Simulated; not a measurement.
input.yaml

```yaml
crystal:
  lattice:
    - [0.0, 3.5311273912, 3.5311273912]
    - [3.5311273912, 0.0, 3.5311273912]
    - [3.5311273912, 3.5311273912, 0.0]
  atoms:
    - { symbol: Pb, position: [0.125, 0.125, 0.125] }
    - { symbol: Pb, position: [0.875, 0.875, 0.875] }
hamiltonian:
  xc: pbe
  pseudopotentials:
    kind: paw_fr
    paw:
      Pb: "pseudopotentials/Pb.paw"
basis:
  ecutwfc: 420
  fft_grid_basis: typed
kpoints:
  mp_grid: { grid: [8, 8, 8], shift: [0, 0, 0] }
magnetization:
  noncollinear: true
  spin_orbit: true
scf:
  occupations: { method: fermi_dirac, width: 0.1 }
```

and its output:

```
Engine: dft, x86_64-unknown-linux-gnu
Pseudopotentials: kind: paw_fr
Pseudopotential: Pb, paw_fr, valence charge 14, recommended cutoff 420 eV (normal) 
Functional definition: PBE
  parameter kappa = 0.804
  parameter beta = 0.06672455060314922
  exchange = pbe_x(kappa = kappa, mu = beta*pi^2/3)
  correlation = pbe_c(beta = beta)
non-collinear run that drives no moment, with spin-orbit: no starting moment large enough to seed its density (crystal.atoms[].spin), no starting occupations that ask for one, no magnetisation constraint and no magnetic field, so the semilocal B_xc is pinned to zero
Crystal: 2 atoms, lattice volume = 88.058 Å³
Basis set: ecut = 420 eV, 1759 PW (Γ)
Bands: 36, of which v1, the nominal top of the filled ones, is band 28 counted from 1 (27 counted from 0)
Symmetry: 48 space group operations + 48 with time reversal
Magnetic group: BNS 227.129 (UNI 1631), of the structure as read, at distance tolerance 4.4e-5 Å
k-points: 29 of 512
Projection manifold: j_resolved (fully-relativistic pseudo-atomic orbitals)
Non-local potential: Pb, projectors of the file, l = 0: 2, l = 1: 4, l = 2: 4, l = 3: 4
PAW form: soft (Blöchl's): semilocal exchange-correlation on the pseudo side does not see the compensation charge
PAW one-centre angular grid: Pb, 590 points (default); XC on 96 Gauss nodes
Initial density: superposition of atomic densities (chi_scale 0.1, normalization cell)
Initial wavefunctions: pseudopotential atomic-orbital guess
Functional: x = pbe(κ = 0.804, μ = 0.2195149727645171), c = pbe(β = 0.06672455060314922)
SCF iter   1: F=—  HF=-23889.897896 eV  |F-HF|=—  |Δ(HF+E_count)|=         —  Δρ=1.15e-2  dr2=1.48e-1  dr2_m=0.00e0 (ungated)  ethr=3.10e-3  |M|=0.00e0 ∫|m|=0.00e0 μB  |m|>n=0.0e0 m-floor=0.0e0 τ_xc=0.0e0  β_m=0.30  ⟨swp⟩=8.4  Hψ=2842  notcnv=0  defer=2
spin=Noncollinear: Kerker preconditioning applied to the charge; magnetization (m_x, m_y, m_z) channels mix plain (no charge-response kernel on spin).
SCF iter   2: F=—  HF=-23889.895396 eV  |F-HF|=—  |Δ(HF+E_count)|=   2.50e-3  Δρ=9.31e-3  dr2=1.07e-1  dr2_m=0.00e0 (ungated)  ethr=5.29e-4  |M|=0.00e0 ∫|m|=0.00e0 μB  |m|>n=0.0e0 m-floor=0.0e0 τ_xc=0.0e0  β_m=0.65  ⟨swp⟩=1.3  Hψ=654  notcnv=0  defer=2
SCF iter   3: F=—  HF=-23889.889590 eV  |F-HF|=—  |Δ(HF+E_count)|=   5.81e-3  Δρ=2.34e-3  dr2=1.53e-2  dr2_m=0.00e0 (ungated)  ethr=3.83e-4  |M|=0.00e0 ∫|m|=0.00e0 μB  |m|>n=0.0e0 m-floor=0.0e0 τ_xc=0.0e0  β_m=0.82  ⟨swp⟩=3.0  Hψ=962  notcnv=0  defer=2
SCF iter   4: F=—  HF=-23889.890616 eV  |F-HF|=—  |Δ(HF+E_count)|=   1.03e-3  Δρ=1.18e-3  dr2=2.39e-3  dr2_m=0.00e0 (ungated)  ethr=5.45e-5  |M|=0.00e0 ∫|m|=0.00e0 μB  |m|>n=0.0e0 m-floor=0.0e0 τ_xc=0.0e0  β_m=0.91  ⟨swp⟩=2.9  Hψ=901  notcnv=0  defer=2
SCF iter   5: F=—  HF=-23889.892747 eV  |F-HF|=—  |Δ(HF+E_count)|=   2.13e-3  Δρ=3.69e-4  dr2=1.76e-4  dr2_m=0.00e0 (ungated)  ethr=8.52e-6  |M|=0.00e0 ∫|m|=0.00e0 μB  |m|>n=0.0e0 m-floor=0.0e0 τ_xc=0.0e0  β_m=0.90  ⟨swp⟩=2.0  Hψ=635  notcnv=0  defer=2
SCF iter   6: F=—  HF=-23889.893112 eV  |F-HF|=—  |Δ(HF+E_count)|=   3.65e-4  Δρ=1.53e-4  dr2=2.08e-5  dr2_m=0.00e0 (ungated)  ethr=6.27e-7  |M|=0.00e0 ∫|m|=0.00e0 μB  |m|>n=0.0e0 m-floor=0.0e0 τ_xc=0.0e0  β_m=0.95  ⟨swp⟩=2.0  Hψ=643  notcnv=0  defer=2
SCF iter   7: F=—  HF=-23889.893188 eV  |F-HF|=—  |Δ(HF+E_count)|=   7.52e-5  Δρ=2.10e-5  dr2=4.53e-7  dr2_m=0.00e0 (ungated)  ethr=7.41e-8  |M|=0.00e0 ∫|m|=0.00e0 μB  |m|>n=0.0e0 m-floor=0.0e0 τ_xc=0.0e0  β_m=0.98  ⟨swp⟩=2.1  Hψ=675  notcnv=0  defer=10
SCF iter   8: F=-23889.893192 eV  HF=-23889.893192 eV  |F-HF|=2.77e-7  |Δ(HF+E_count)|=   4.12e-6  Δρ=7.89e-6  dr2=6.46e-8  dr2_m=0.00e0 (ungated)  ethr=3.57e-10  |M|=0.00e0 ∫|m|=0.00e0 μB  |m|>n=0.0e0 m-floor=0.0e0 τ_xc=0.0e0  ⟨swp⟩=3.6  Hψ=1350  notcnv=0
SCF 1 converged in 8 iterations: F = -23889.893192 eV  dr2 = 6.46e-8
SCF converged after 8 iterations
Magnetization: |M| = 0.0000 μB,  M = (+0.0000, +0.0000, +0.0000) μB
Absolute magnetization: 0.0000 μB (∫|m|)
  site 0: m = (+0.0000, +0.0000, +0.0000) μB, |m| = 0.0000 μB  (R = 1.26 Å)
  site 1: m = (+0.0000, +0.0000, +0.0000) μB, |m| = 0.0000 μB  (R = 1.26 Å)
Free energy (F): -23889.893192 eV
Harris-Foulkes:  -23889.893192 eV  (|F-HF|=2.77e-7)
Internal energy: -23889.881364 eV  (E = F + TS)
E sigma→0 (E₀):  -23889.887278 eV
Entropy (-TS):   -0.011828 eV (-5.914 meV/atom)
Fermi energy:    6.215929 eV
--- Per-component energies (eV) ---
  E_band       = -198.625238
  E_kinetic    = 581.019249
  E_local      = -2830.273813  (includes V_loc(G=0)·N_el)
  E_nonlocal   = 701.380512
  E_hartree    = 1145.350395
  E_xc         = -439.735401
  E_vxc        = -262.966537  (∫ρ·V_xc dr)
  E_paw        = -20894.864541  (= ΣΔE_a)
  E_vpaw       = -678.496052  (= ΣTr[D̂ρ^β])
  E_aug_tail   = 0.000095  (compensation charges beyond the density's cutoff)
  E_ewald      = -2152.757860
  E_smearing   = -0.011828  (= −TS)
  E_closure    = 0.000000  (closes the sum)
  Σ components = -23889.893192   (vs F -23889.893192, Δ=0.00e0)
```

Run time: the run behind this (2 atoms in its input) took 17 s on one thread (processor not recorded). The program was a development build.
